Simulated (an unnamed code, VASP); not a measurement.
# GaN (generalised stacking fault on (001) of GaN (basal glide set)) in two plane-wave programs

One calculation is typed for both programs; each brings its own data sets. How far apart do they land? The cell is taken from a series of runs on this material, whose earlier steps may have relaxed, scaled, displaced or heated it; both programs get it as it stands.

Calculated with the unnamed code; plane waves, with VASP 6.6.1 beside it; r2SCAN.

## 1. Set-up

The cell holds 16 atoms: 8 N and 8 Ga. Its edges and angles: a = 3.220 Å, b = 3.220 Å, c = 20.963 Å, α = 90.9°, β = 89.1°, γ = 120.0°. It derives from GaN. 64 atoms of GaN, stacked on (0 0 1); one fault a cell: the periodic image above is shifted rigidly by 0.372 A along the in-plane vector of length 5.577 A (<112> type); atoms relaxed along the normal alone with the MACE-MP-0b2 potential. Lattice constants are starting values near those of PBE. Folded to one surface cell (a quarter of the atoms). The structure's axis is c.

Structure file:

```xyz
16
Lattice="3.2200 0.0000 0.0000 -1.6100 2.7886 0.0000 0.3220 -0.1859 20.9600" Properties=species:S:1:pos:R:3 pbc="T T T"
N     0.0000    1.8591    5.6913
N     3.2200    0.0000    8.2897
N     0.0001    1.8590   10.9015
N     3.2199    0.0000   13.5135
N    -0.0001    1.8591   16.1256
N     3.2199    0.0000   18.7372
N    -0.3220    2.0450    0.3886
N     2.8981    0.1859    2.9983
Ga    0.0000    1.8591    7.6452
Ga    3.2201    0.0000   10.2545
Ga    0.0000    1.8590   12.8661
Ga    3.2200    0.0000   15.4779
Ga    0.0000    1.8591   18.0899
Ga    3.2200    0.0000   20.7018
Ga   -0.3220    2.0450    2.3538
Ga    2.8981    0.1859    4.9606
```

## 2. VASP: single point, r2SCAN, pair 1

With cell and atoms fixed, the geometry can't cause a difference; cores, projectors, grids and the points listed under the comparison can.

Lines of VASP's logs that name or quote its potential files are left out.

Input file INCAR:

```
SYSTEM = GaN
PREC = Accurate
ENCUT = 580
EDIFF = 1E-06
NELM = 200
ISMEAR = -1
SIGMA = 0.025
LREAL = .FALSE.
ALGO = All
METAGGA = R2SCAN
LASPH = .TRUE.
NBANDS = 89
LORBIT = 11
LWAVE = .FALSE.
LCHARG = .FALSE.
ISIF = 2
GGA_COMPAT = .FALSE.
EFERMI = MIDGAP
LMIXTAU = .TRUE.
KPAR = 4
ISEARCH = 1
```

Input file POSCAR:

```
GaN
1.0
    3.2200000000      0.0000000000      0.0000000000
   -1.6100000000      2.7886000000      0.0000000000
    0.3220000000     -0.1859100000     20.9600000000
N Ga
8 8
Direct
    0.3152300000      0.6847700000      0.2715300000
    0.9736400000      0.0263600000      0.3955000000
    0.2986700000      0.7013300000      0.5201100000
    0.9570000000      0.0430000000      0.6447300000
    0.2820300000      0.7179700000      0.7693500000
    0.9403900000      0.0596100000      0.8939500000
    0.2654300000      0.7345700000      0.0185400000
    0.9238100000      0.0761900000      0.1430500000
    0.3090200000      0.6909800000      0.3647500000
    0.9674000000      0.0326000000      0.4892400000
    0.2924200000      0.7075800000      0.6138400000
    0.9507700000      0.0492300000      0.7384500000
    0.2758000000      0.7242000000      0.8630700000
    0.9341600000      0.0658400000      0.9876800000
    0.2591800000      0.7408200000      0.1123000000
    0.9175700000      0.0824300000      0.2366700000
```

Input file KPOINTS:

```
Automatic mesh
0
Gamma
6 6 1
0 0 0
```

The projector-augmented-wave data sets are N and Ga_d (PBE family, release 64).

Started as:

```bash
$ mpirun -np 4 vasp_std
```

Numbers of over 12 decimals in the logs are rounded to 6 here.

What it wrote:

```text
[banner, memory and clock lines left out]
running    4 mpi-ranks, on    1 nodes
 distrk:  each k-point on    1 cores,    4 groups
 distr:  one band on    1 cores,    1 groups

 POSCAR found type information on POSCAR N Ga
 POSCAR found :  2 types and      16 ions
|                                                                             |
|               ----> ADVICE to this user running VASP <----                  |
|                                                                             |
|     You enforced a specific xc type in the INCAR file but a different       |
|     [... a line on the potential file left out ...]
|     I HOPE YOU KNOW WHAT YOU ARE DOING!                                     |
|                                                                             |

 LDA part: xc-table for (None), standard interpolation
 POSCAR, INCAR and KPOINTS ok, starting setup
 FFT: planning ... GRIDC
 FFT: planning ... GRID_SOFT
 FFT: planning ... GRID
 WAVECAR not read
 entering main loop
       N       E                     dE             d eps       ncg     rms           ort
DAV:   1     0.208402905704E+04    0.20840E+04   -0.64183E+04  1157   0.344E+03
DAV:   2     0.354234312751E+03   -0.17298E+04   -0.16180E+04  1157   0.940E+02
DAV:   3    -0.150841921435E+03   -0.50508E+03   -0.47233E+03  1157   0.301E+02
DAV:   4    -0.209291049073E+03   -0.58449E+02   -0.57208E+02  1157   0.104E+02
DAV:   5    -0.213991232842E+03   -0.47002E+01   -0.46690E+01  1157   0.304E+01
SDA:   6    -0.151579375271E+03    0.62412E+02   -0.46690E+01  1157   0.121E+03   0.000E+00
 gam= 0.000 g(H,U,f)=  0.950E+02 0.256E+02 0.000E+00 ort(H,U,f) = 0.000E+00 0.000E+00 0.000E+00
 gam= 0.000 trial= 0.400  step=  0.3439 mean=  0.4000
CGA:   7    -0.172285418309E+03   -0.20706E+02   -0.20737E+02  1157   0.719E+01   0.563E+00
 gam= 0.060 g(H,U,f)=  0.561E+01 0.159E+01 0.333E-12 ort(H,U,f) =-0.588E+01 0.645E+01 0.114E-11
 gam= 0.060 trial= 0.394  step=  0.4376 mean=  0.3944
CGA:   8    -0.173864968044E+03   -0.15795E+01   -0.15816E+01  1157   0.226E+01  -0.635E-01
 gam= 0.315 g(H,U,f)=  0.181E+01 0.451E+00 0.000E+00 ort(H,U,f) =-0.108E+01 0.102E+01 0.000E+00
 gam= 0.315 trial= 0.399  step=  0.6032 mean=  0.3987
CGA:   9    -0.174540409561E+03   -0.67544E+00   -0.67653E+00  1157   0.545E+00  -0.905E-02
 gam= 0.241 g(H,U,f)=  0.489E+00 0.559E-01 0.944E-15 ort(H,U,f) =-0.281E+00 0.272E+00 0.361E-14
 gam= 0.241 trial= 0.419  step=  0.5036 mean=  0.4192
CGA:  10    -0.174676531929E+03   -0.13612E+00   -0.13660E+00  1157   0.141E+00  -0.108E-01
 gam= 0.259 g(H,U,f)=  0.129E+00 0.119E-01 0.296E-12 ort(H,U,f) =-0.653E-01 0.545E-01 0.118E-11
 gam= 0.259 trial= 0.428  step=  0.6607 mean=  0.4276
CGA:  11    -0.174722517651E+03   -0.45986E-01   -0.45709E-01  1157   0.286E-01   0.241E-02
 gam= 0.203 g(H,U,f)=  0.274E-01 0.121E-02 0.242E-20 ort(H,U,f) =-0.560E-02 0.801E-02 0.437E-19
 gam= 0.203 trial= 0.451  step=  0.5011 mean=  0.4509
CGA:  12    -0.174729849820E+03   -0.73322E-02   -0.73004E-02  1157   0.747E-02   0.127E-02
 gam= 0.261 g(H,U,f)=  0.738E-02 0.881E-04 0.124E-14 ort(H,U,f) = 0.686E-03 0.586E-03 0.611E-14
 gam= 0.261 trial= 0.456  step=  0.6504 mean=  0.4559
CGA:  13    -0.174732374492E+03   -0.25247E-02   -0.25363E-02  1157   0.107E-02  -0.122E-03
 gam= 0.143 g(H,U,f)=  0.105E-02 0.192E-04 0.131E-16 ort(H,U,f) =-0.100E-03-0.218E-04 0.111E-15
 gam= 0.143 trial= 0.475  step=  0.4982 mean=  0.4754
  final corrected         step=  0.6248 harm=  0.6248 4th-ord=  0.3433
  steps along line     -0.47537E-04   0.47537E-04   0.47537E+00   0.49812E+00   0.49822E+00
  energies along line   0.49956E-07  -0.49956E-07  -0.26121E-03  -0.26417E-03  -0.26419E-03
 trl  14    -0.174732638676E+03   -0.26418E-03   -0.27767E-03  1157   0.105E-02   0.213E-03
CGA:  15    -0.174732639279E+03   -0.26479E-03   -0.27767E-03  1157   0.338E-03  -0.278E-07
 gam= 0.317 g(H,U,f)=  0.334E-03 0.449E-05 0.937E-18 ort(H,U,f) =-0.878E-05 0.876E-05 0.442E-17
 gam= 0.317 trial= 0.478  step=  0.4897 mean=  0.4777
CGA:  16    -0.174732722369E+03   -0.83090E-04   -0.82877E-04  1157   0.512E-04   0.353E-04
 gam= 0.151 g(H,U,f)=  0.501E-04 0.116E-05 0.556E-19 ort(H,U,f) = 0.317E-04 0.359E-05 0.379E-18
 gam= 0.151 trial= 0.479  step=-25.2842 mean=  0.4789
  continued last = 1.077  step=  0.9033 harm=  0.9760 4th-ord=  0.9033
  continued last = 0.718  step=  0.9759 harm=  0.9759 4th-ord=  1.4271
  steps along line     -0.47886E-04   0.47886E-04   0.47886E+00   0.10774E+01   0.71829E+00
  energies along line   0.27091E-08  -0.27091E-08  -0.27348E-04  -0.36530E-04  -0.34355E-04
  final corrected         step=  0.9759 harm=  0.7301 4th-ord=  0.9759
  steps along line     -0.47886E-04   0.47886E-04   0.47886E+00   0.10774E+01   0.71829E+00   0.97587E+00   0.97598E+00
  energies along line   0.27091E-08  -0.27091E-08  -0.27348E-04  -0.36530E-04  -0.34355E-04  -0.36931E-04  -0.36929E-04
 trl  17    -0.174732759298E+03   -0.36930E-04   -0.36930E-04  1157   0.566E-04  -0.191E-04
SDA:  18    -0.174732759298E+03   -0.36930E-04   -0.36930E-04  1157   0.368E-04  -0.191E-04
 gam= 0.000 g(H,U,f)=  0.355E-04 0.136E-05 0.121E-20 ort(H,U,f) =-0.194E-04 0.310E-06-0.955E-20
 gam= 0.000 trial= 0.529  step=  0.2461 mean=  0.5286
  final corrected         step=  0.3692 harm=  0.4487 4th-ord=  0.1120
  steps along line     -0.52857E-04   0.52857E-04   0.52857E+00   0.24607E+00   0.24617E+00
  energies along line   0.19477E-08  -0.19477E-08   0.14375E-05  -0.21832E-05  -0.21849E-05
 trl  19    -0.174732761482E+03   -0.21840E-05   -0.38686E-05  1157   0.368E-04   0.166E-04
CGA:  20    -0.174732760710E+03   -0.14112E-05   -0.38686E-05  1157   0.360E-05   0.653E-05
 gam= 0.098 g(H,U,f)=  0.333E-05 0.271E-06 0.196E-20 ort(H,U,f) = 0.597E-05 0.554E-06 0.893E-21
 gam= 0.098 trial= 0.500  step=  0.4017 mean=  0.5003
  final corrected         step=  0.4658 harm=  0.7118 4th-ord=  0.4658
  steps along line     -0.50032E-04   0.50032E-04   0.50032E+00   0.40165E+00   0.40175E+00
  energies along line   0.21198E-09  -0.21198E-09  -0.79970E-06  -0.76011E-06  -0.76029E-06
 trl  21    -0.174732761470E+03   -0.76020E-06   -0.82814E-06  1157   0.424E-05   0.185E-05
SDA:  22    -0.174732761502E+03   -0.79281E-06   -0.82814E-06  1157   0.144E-05   0.146E-05
 gam= 0.000 g(H,U,f)=  0.139E-05 0.599E-07 0.873E-21 ort(H,U,f) = 0.134E-05 0.125E-06 0.154E-20
 gam= 0.000 trial= 0.490  step= -0.1042 mean=  0.4905
  continued last = 1.104  step=  1.0594 harm=  3.6287 4th-ord=  1.0594
  continued last = 0.736  step=  3.6293 harm=  3.6293 4th-ord=  2.0682
  continued last = 2.483  step=  3.6145 harm=  3.6264 4th-ord=  3.6145 spline=  2.4829
  continued last = 3.724  step=  3.6236 harm=  3.6241 4th-ord=  3.6236 spline=  3.7244
  steps along line     -0.49046E-04   0.49046E-04   0.49046E+00   0.11035E+01   0.73569E+00   0.24829E+01   0.37244E+01
  energies along line   0.70868E-10  -0.70868E-10  -0.23766E-05  -0.48628E-05  -0.34356E-05  -0.84874E-05  -0.94146E-05
  final corrected         step=  3.6228 harm=  1.0087 4th-ord=  3.6228
  steps along line     -0.49046E-04   0.49046E-04   0.49046E+00   0.11035E+01   0.73569E+00   0.24829E+01   0.37244E+01   0.36236E+01   0.36237E+01
  energies along line   0.70868E-10  -0.70868E-10  -0.23766E-05  -0.48628E-05  -0.34356E-05  -0.84874E-05  -0.94146E-05  -0.94223E-05  -0.94217E-05
 trl  23    -0.174732770924E+03   -0.94220E-05   -0.94220E-05  1157   0.144E-05  -0.375E-05
SDA:  24    -0.174732770924E+03   -0.94221E-05   -0.94220E-05  1157   0.193E-04  -0.374E-05
 gam= 0.000 g(H,U,f)=  0.190E-04 0.296E-06 0.508E-19 ort(H,U,f) =-0.370E-05-0.405E-07-0.157E-19
 gam= 0.000 trial= 0.804  step=  0.2384 mean=  0.8038
  final corrected         step=  0.3576 harm=  0.4710 4th-ord=  0.0976
  steps along line     -0.80378E-04   0.80378E-04   0.80378E+00   0.23831E+00   0.23846E+00
  energies along line   0.15516E-08  -0.15516E-08   0.10642E-04   0.39793E-06   0.39650E-06
 trl  25    -0.174732770527E+03    0.39721E-06   -0.71163E-06  1157   0.193E-04   0.953E-05
CGA:  26    -0.174732769456E+03    0.14689E-05   -0.71163E-06  1157   0.193E-05   0.465E-05
 gam= 0.100 g(H,U,f)=  0.191E-05 0.218E-07 0.182E-20 ort(H,U,f) = 0.462E-05 0.349E-07 0.964E-20
 gam= 0.100 trial= 0.747  step=  0.1241 mean=  0.7472
  continued last = 0.221  step=  0.0359 harm=  0.0433 4th-ord=  0.0359
  continued last = 0.098  step=  0.0141 harm=  0.0201 4th-ord=  0.0141
  continued last = 0.044  step=  0.0059 harm=  0.0091 4th-ord=  0.0061 spline=  0.0059
  continued last = 0.019  step=  0.0026 harm=  0.0041 4th-ord=  0.0028 spline=  0.0026
  continued last = 0.009  step=  0.0012 harm=  0.0018 4th-ord=  0.0012 spline=  0.0012
  continued last = 0.004  step=  0.0005 harm=  0.0008 4th-ord=  0.0005 spline=  0.0005
  continued last = 0.002  step=  0.0002 harm=  0.0004 4th-ord=  0.0002 spline=  0.0002
  continued last = 0.001  step=  0.0001 harm=  0.0002 4th-ord=  0.0001 spline=  0.0001
  steps along line     -0.74724E-04   0.74724E-04   0.74724E+00   0.22140E+00   0.98402E-01   0.43734E-01   0.19437E-01   0.86388E-02   0.38395E-02   0.17064E-02   0.75842E-03
  energies along line   0.17883E-09  -0.17883E-09   0.35937E-05   0.82334E-06   0.34071E-06   0.14664E-06   0.63923E-07   0.28424E-07   0.12576E-07   0.56825E-08   0.24156E-08
  final corrected         step=  0.0001 harm=  0.5772 4th-ord=  0.0001
  steps along line     -0.74724E-04   0.74724E-04   0.74724E+00   0.22140E+00   0.98402E-01   0.43734E-01   0.19437E-01   0.86388E-02   0.38395E-02   0.17064E-02   0.75842E-03   0.39697E-04   0.17420E-03
  energies along line   0.17883E-09  -0.17883E-09   0.35937E-05   0.82334E-06   0.34071E-06   0.14664E-06   0.63923E-07   0.28424E-07   0.12576E-07   0.56825E-08   0.24156E-08   0.43013E-09   0.10829E-09
 trl  27    -0.174732769455E+03    0.26921E-09   -0.58001E-09  1157   0.239E-05   0.239E-05
SDA:  28    -0.174732769455E+03    0.30559E-09   -0.58001E-09  1157   0.189E-05   0.239E-05
 gam= 0.000 g(H,U,f)=  0.187E-05 0.218E-07 0.182E-20 ort(H,U,f) = 0.237E-05 0.253E-07 0.278E-20
 gam= 0.000 trial= 0.673  step=  0.1356 mean=  0.6725
  continued last = 0.199  step=  0.0377 harm=  0.0452 4th-ord=  0.0377
  continued last = 0.089  step=  0.0147 harm=  0.0207 4th-ord=  0.0147
  continued last = 0.039  step=  0.0061 harm=  0.0093 4th-ord=  0.0064 spline=  0.0061
  continued last = 0.017  step=  0.0027 harm=  0.0042 4th-ord=  0.0028 spline=  0.0027
  continued last = 0.008  step=  0.0012 harm=  0.0019 4th-ord=  0.0013 spline=  0.0012
  continued last = 0.003  step=  0.0005 harm=  0.0008 4th-ord=  0.0005 spline=  0.0005
  continued last = 0.002  step=  0.0002 harm=  0.0004 4th-ord=  0.0002 spline=  0.0002
  continued last = 0.001  step=  0.0001 harm=  0.0002 4th-ord=  0.0001 spline=  0.0001
  steps along line     -0.67252E-04   0.67252E-04   0.67252E+00   0.19927E+00   0.88563E-01   0.39361E-01   0.17494E-01   0.77751E-02   0.34556E-02   0.15358E-02   0.68259E-03
  energies along line   0.12741E-09  -0.12741E-09   0.18858E-05   0.45390E-06   0.19100E-06   0.82771E-07   0.36296E-07   0.16142E-07   0.75306E-08   0.34561E-08   0.14625E-08
 final diagonalization occupied
   1 F= -.17473277E+03 E0= -.17473277E+03  d E =-.228921E-14
```

Hardware: 4 MPI ranks of Intel Xeon 6975P-C (Granite Rapids), shared host.

(Continued in part 2 of 3.)

[Lines on the potential files, build, host, timing and source positions are cut from VASP's logs without a mark.]

[Logs are printed without paths, hosts, clocks, repeated set-up lines and the standing remarks that a program may print on its own settings, such as how far it seeks lower states.]

[Hosts, paths, dates, database ids (printed as entryN), source tags and the programs' standing remarks are cut or masked in the printed files.]

[VASP runs that did not converge can be left out without a line of their own.]
